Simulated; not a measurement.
**HfF4: what a guessed cell relaxes into**

Where does this trial cell of HfF4 go when cell and atoms are let free?

Method: DFT PBE+D3(BJ), scalar-relativistic, plane waves, PAW.

## Step 1: The structure to begin with

It takes space group P4/mmm (No. 123, tetragonal). Conventional cell: a = 3.503 Å, b = 3.503 Å, c = 4.867 Å, α = 90.00°, β = 90.00°, γ = 90.00°. Hf (site symmetry 4/mmm) is surrounded by 8 F at 2.11 Å. F (site symmetry 2mm) is surrounded by 2 Hf at 2.11 Å.

Coordinates:

```xyz
5
Lattice="3.5031 0.0000 0.0000 0.0000 3.5031 0.0000 0.0000 0.0000 4.8667" Properties=species:S:1:pos:R:3 pbc="T T T"
Hf    1.7515    1.7515    0.0000
F     1.7515    0.0000    1.1733
F     0.0000    1.7515    3.6933
F     1.7515    0.0000    3.6933
F     0.0000    1.7515    1.1733
```

Recipe of the guess: sheets of the HoF4 type stacked in turn (P4/mmm, No. 123). The dimensions are guesses.

## Step 2: A first look at the guess

Input file input.yaml:

```yaml
crystal:
  lattice:
    - [3.50306304, 0.0, 0.0]
    - [0.0, 3.50306304, 0.0]
    - [0.0, 0.0, 4.86668024]
  atoms:
    - { symbol: Hf, position: [0.5, 0.5, 0.0] }
    - { symbol: F, position: [0.5, 0.0, 0.24109661] }
    - { symbol: F, position: [0.0, 0.5, 0.75890339] }
    - { symbol: F, position: [0.5, 0.0, 0.75890339] }
    - { symbol: F, position: [0.0, 0.5, 0.24109661] }
basis:
  ecutwfc: 420
kpoints:
  mp_grid: { grid: [6, 6, 4] }
hamiltonian:
  xc: pbe
  dispersion: d3bj
scf:
  occupations: { method: gaussian, width: 0.1 }
  lower_state_search: "off"
output:
  forces: true
  stress: true
  eigenvalues: true
```

The run is started by

```sh
dft run input.yaml --threads 1 --pin off --max-ram 2048MiB --backend cpu --events-out ev --progress --plain --runs-dir out
```

Further runs follow: rough relaxation on the coarse mesh; final relaxation.

Before running it: what results should come out? Wanted: conventional cell; volume; energy over the elements; gap on the mesh.

As calculated:

| quantity | value |
| --- | --- |
| symmetry at the end (tolerance 0.02 Å) | space group P4/mmm (No. 123) |
| conventional cell | a = 3.564 Å, b = 3.564 Å, c = 5.373 Å, α = 90.00°, β = 90.00°, γ = 90.00° |
| volume | 13.65 Å³/atom |
| energy over the elements (uncorrected; H, N, O, F and Cl as molecules) | -3.59 eV/atom |
| gap on the mesh | 5.67 eV |

The space group P4/mmm (No. 123) is kept, and the volume per atom grows by 14.3 % from the first guess. A negative formation energy is needed for stability but isn't enough; other structures and compounds were not set against it here. No finished test with a distortion of lower symmetry is shown, so the end may be a saddle point. Spin-orbit coupling is left out, which matters for the bands of Hf.

Wall times with 5 atoms in the input, where recorded: PBE+D3(BJ) single point, 1.7 s; PBE+D3(BJ) cell relaxation (2 runs), 13 to 24 s each. They ran on one thread of Intel Xeon 6975P-C (Granite Rapids). The times give a sense of scale, and aren't a controlled comparison. The hosts were shared, so the times are rough. The program was a development build.
